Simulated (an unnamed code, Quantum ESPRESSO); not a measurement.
# Nb: work function by face, part 3 of 7

Aim: the work function of the low-index faces of Nb, their order, and how far the functional matters.

Quantum ESPRESSO 7.5; plane-wave DFT, PBE, GBRV ultrasoft pseudopotentials; geometry and cross-check by the unnamed code with PAW datasets.

So far. Step 2 (Geometry from the unnamed code of (110)): The relaxation lowers the energy by 4 meV an atom. Held were the atoms numbered 3, 4 and 5; the forces quoted are those on the free ones. Step 6 (Electrostatic potential of (110)): On (110) the work function under PBEsol lies +0.09 eV from PBE's.

## (7) Relaxation with the unnamed code of (100)

Level of this step: plane-wave DFT, PBE, unnamed-code PAW (unnamed code).

System of this step: Nb(100), 5 layers. The cell holds 5 atoms: 5 Nb. Its edges and angles: a = 3.300 Å, b = 3.300 Å, c = 22.600 Å, α = 90.0°, β = 90.0°, γ = 90.0°. It derives from Nb. Vacuum lies along c.

The input, input.yaml:

```yaml
crystal:
  lattice:
    - [3.3, 0.0, 0.0]
    - [0.0, 3.3, 0.0]
    - [0.0, 0.0, 22.6]
  atoms:
    - { symbol: Nb, position: [0.0, 0.0, 0.3539823009] }
    - { symbol: Nb, position: [0.5, 0.5, 0.4269911504] }
    - { symbol: Nb, position: [0.0, 0.0, 0.5] }
    - { symbol: Nb, position: [0.5, 0.5, 0.5730088496] }
    - { symbol: Nb, position: [0.0, 0.0, 0.6460176991] }
kpoints:
  mp_grid: { grid: [8, 8, 1] }
hamiltonian:
  xc: pbe
scf:
  occupations: { method: fermi_dirac, width: 0.1 }
  convergence: { dr2_threshold: 1.0e-08 }
efield:
  axis: 3
  dipole_correction: true
  ramp_position: 0.97
  ramp_width: 0.04
relax:
  f_tol: 0.01
  constraints: [{ sites: [2] }]
output:
  write_potential: true
  write_density: true
  volumetric_format: npy
```

Launch:

```console
> dft run input.yaml --threads 4 --pin off --max-ram 8192MiB --backend cpu --events-out ev --progress --plain --runs-dir out
```

Numbers of over 12 decimals in the logs are rounded to 6 here.

What it wrote:

```text
[...]
Crystal: 5 atoms, lattice volume = 246.114 Å³
Basis set: ecut = 420 eV, 4867 PW (Γ), exchange–correlation on 48×48×320 points (8 copies of the dense FFT grid, shifted against one another)
Bands: 39, of which v1, the nominal top of the filled ones, is band 33 counted from 1 (32 counted from 0)
Symmetry: 8 space group operations
k-points: 15 of 64
[...]
SCF iter   1: F=—  HF=-22758.154823 eV  |F-HF|=—  |Δ(HF+E_count)|=         —  Δρ=8.65e-3  dr2=2.54e0  ethr=1.77e-3  p=-0.001 e·Å  D=-5.19e-4 V/Å  ΔV_dip=0.01 eV  dr2_dipole=3.21e-4  V_vac-E_F(+/−)=3.98/3.97 eV  ⟨swp⟩=8.1  Hψ=2746  notcnv=0
[...]
SCF iter  10: F=-22758.065720 eV  HF=-22758.065720 eV  |F-HF|=1.46e-10  |Δ(HF+E_count)|=   4.29e-9  Δρ=6.83e-7  dr2=1.79e-9  ethr=1.54e-11  p=0.000 e·Å  D=2.48e-6 V/Å  ΔV_dip=-0.00 eV  dr2_dipole=5.53e-13  V_vac-E_F(+/−)=3.72/3.72 eV  ⟨swp⟩=9.9  Hψ=4178  notcnv=0
SCF 1 converged in 10 iterations: F = -22758.065720 eV  dr2 = 1.79e-9
[...]
relax step   1: F+E_penalty+E_count = -22758.06572011 eV  Δ(F+E_penalty+E_count) = +0.000e0 eV  max|allowed force component| = 1.211e0 eV/Å  Δτ_max = 0.0000 Å  (10 SCF iters, accepted)
[...]
SCF iter   1: F=—  HF=-22758.590167 eV  |F-HF|=—  |Δ(HF+E_count)|=         —  Δρ=2.26e-2  dr2=4.71e0  ethr=3.10e-3  p=0.000 e·Å  D=2.55e-6 V/Å  ΔV_dip=-0.00 eV  dr2_dipole=5.60e-12  V_vac-E_F(+/−)=3.91/3.91 eV  ⟨swp⟩=6.5  Hψ=1848  notcnv=0
[...]
SCF iter   9: F=-22758.193426 eV  HF=-22758.193426 eV  |F-HF|=1.20e-9  |Δ(HF+E_count)|=   8.34e-8  Δρ=1.08e-6  dr2=3.82e-9  ethr=1.54e-11  p=0.000 e·Å  D=1.11e-6 V/Å  ΔV_dip=-0.00 eV  dr2_dipole=7.12e-14  V_vac-E_F(+/−)=3.56/3.56 eV  ⟨swp⟩=10.5  Hψ=4300  notcnv=0
SCF 2 converged in 9 iterations: F = -22758.193426 eV  dr2 = 3.82e-9
[...]
relax step   2: F+E_penalty+E_count = -22758.19342595 eV  Δ(F+E_penalty+E_count) = -1.277e-1 eV  max|allowed force component| = 1.361e0 eV/Å  Δτ_max = 0.1947 Å  (9 SCF iters, accepted)
SCF iter   1: F=—  HF=-22758.617770 eV  |F-HF|=—  |Δ(HF+E_count)|=         —  Δρ=1.78e-2  dr2=5.88e0  ethr=3.10e-3  p=0.000 e·Å  D=3.81e-7 V/Å  ΔV_dip=-0.00 eV  dr2_dipole=7.45e-10  V_vac-E_F(+/−)=3.50/3.50 eV  ⟨swp⟩=4.7  Hψ=1435  notcnv=0
[...]
SCF iter  10: F=-22758.335981 eV  HF=-22758.335981 eV  |F-HF|=4.07e-10  |Δ(HF+E_count)|=   8.16e-9  Δρ=4.44e-7  dr2=4.52e-10  ethr=1.54e-11  p=0.000 e·Å  D=8.63e-7 V/Å  ΔV_dip=-0.00 eV  dr2_dipole=4.67e-13  V_vac-E_F(+/−)=3.61/3.61 eV  ⟨swp⟩=9.4  Hψ=4016  notcnv=0
SCF 3 converged in 10 iterations: F = -22758.335981 eV  dr2 = 4.52e-10
[...]
relax step   3: F+E_penalty+E_count = -22758.33598105 eV  Δ(F+E_penalty+E_count) = -1.426e-1 eV  max|allowed force component| = 2.528e-1 eV/Å  Δτ_max = 0.1338 Å  (10 SCF iters, accepted)
[...]
relax step   4: F+E_penalty+E_count = -22758.34216227 eV  Δ(F+E_penalty+E_count) = -6.181e-3 eV  max|allowed force component| = 1.729e-1 eV/Å  Δτ_max = 0.0710 Å  (9 SCF iters, accepted)
[...]
SCF iter   8: F=-22758.348081 eV  HF=-22758.348081 eV  |F-HF|=3.13e-9  |Δ(HF+E_count)|=   4.16e-8  Δρ=9.09e-7  dr2=3.48e-9  ethr=1.54e-11  p=0.000 e·Å  D=9.83e-7 V/Å  ΔV_dip=-0.00 eV  dr2_dipole=8.98e-13  V_vac-E_F(+/−)=3.60/3.60 eV  ⟨swp⟩=9.0  Hψ=4510  notcnv=0
SCF 5 converged in 8 iterations: F = -22758.348081 eV  dr2 = 3.48e-9
relax step   5: F+E_penalty+E_count = -22758.34808091 eV  Δ(F+E_penalty+E_count) = -5.919e-3 eV  max|allowed force component| = 4.308e-3 eV/Å  Δτ_max = 0.0326 Å  (8 SCF iters, accepted)
NSCF: frozen V_eff on 15 k-points
[...]
SCF converged after 8 iterations
Free energy (F): -22758.348081 eV
[...]
Internal energy: -22758.175565 eV  (E = F + TS)
E sigma→0 (E₀):  -22758.261823 eV
Entropy (-TS):   -0.172516 eV (-34.503 meV/atom)
Fermi energy:    4.403879 eV
Dipole field:    D = 0.000002 V/Å  (p = 0.000003 e·Å, saw-weighted, corrected)
Work function:   Φ+ = 3.5996 eV   Φ− = 3.5997 eV
[...]
--- Forces (eV/Å), atoms counted from 1 ---
  atom   1  Nb     0.00000000     0.00000000     0.00430772
  atom   2  Nb     0.00000000     0.00000000     0.00297905
  atom   3  Nb     0.00000000     0.00000000    -0.00000193
  atom   4  Nb     0.00000000     0.00000000    -0.00297909
  atom   5  Nb     0.00000000     0.00000000    -0.00430633
  max |Σ_I F_I| component: 5.89e-7 eV/Å
--- Band table (eV; the first three rows and the last of 15) ---
  k-point 0: bands = [... 29 lower, 4.5675, 4.6395, 4.6609, 4.6609, 4.8681, 4.8681, 5.0058, 5.2750, ... 2 higher]
  k-point 1: bands = [... 29 lower, 4.1019, 4.2214, 4.5049, 4.6078, 4.6923, 4.9264, 5.2068, 5.4430, ... 2 higher]
  k-point 2: bands = [... 29 lower, 3.6655, 3.7694, 3.9874, 4.2946, 4.5295, 4.9246, 5.8242, 5.8723, ... 2 higher]
  k-point 14: bands = [... 29 lower, 3.4577, 3.4577, 4.5049, 4.5049, 6.6242, 6.6242, 6.6443, 6.7138, ... 2 higher]
--- Relaxed structure (5 steps of the walk, 5 accepted, 0 SCFs on fresh bases) ---
  F+E_penalty+E_count = -22758.34808091 eV   max|allowed force component| = 4.308e-3 eV/Å
  atoms:
    - { symbol: Nb, position: [0, 0.0, 0.361577] }
    - { symbol: Nb, position: [0.5, 0.5, 0.425219] }
    - { symbol: Nb, position: [0.0, 0.0, 0.5] }
    - { symbol: Nb, position: [0.5, 0.5, 0.574781] }
    - { symbol: Nb, position: [0, 0.0, 0.638423] }
```

Run time: 18 s. Hardware: 4 threads of Arm Neoverse V1, shared host; peak memory 0.56 GiB; 68 s of CPU time.

Step by step:

```tsv
step	energy less that of the first step (eV)	largest force component (eV/Å)
1	0.0000	1.2108
2	-0.1277	1.3613
3	-0.2703	0.2528
4	-0.2764	0.1729
5	-0.2824	0.0043
```

The atoms that moved most (Å):

```tsv
atom	dx	dy	dz	length
Nb5	0.000	0.000	-0.172	0.172
Nb1	0.000	0.000	0.172	0.172
Nb2	0.000	0.000	-0.040	0.040
Nb4	0.000	0.000	0.040	0.040
```

Final coordinates:

```xyz
5
Lattice="3.3000 0.0000 0.0000 0.0000 3.3000 0.0000 0.0000 0.0000 22.6000" Properties=species:S:1:pos:R:3
Nb    0.0000    0.0000    8.1716
Nb    1.6500    1.6500    9.6099
Nb    0.0000    0.0000   11.3000
Nb    1.6500    1.6500   12.9901
Nb    0.0000    0.0000   14.4284
```

The relaxation lowers the energy by 56 meV an atom. Held were the atoms numbered 3; the forces quoted are those on the free ones.

Read from the output:

| Item | Value |
| --- | --- |
| free energy | -22758.3481 eV |
| energy at zero smearing | -22758.2618 eV |
| smearing term TS | 0.1725 eV |
| Fermi energy | 4.404 eV |
| symmetry operations | 8 |
| work function of the upper face | 3.600 eV |
| work function of the lower face | 3.600 eV |
| dipole along the normal | 2.90e-6 e·Å |

[end of part 3 of 7]

[Logs are printed without paths, hosts, clocks, repeated set-up lines and the standing remarks that a program may print on its own settings, such as how far it seeks lower states.]

[Hosts, paths, dates, database ids (printed as entryN), source tags and the programs' standing remarks are cut or masked in the printed files.]

[Maps of the electrostatic potential energy from the unnamed code leave out the sawtooth potential of an applied field or a dipole correction, so their vacuum need not be flat; planar profiles and work functions include it.]
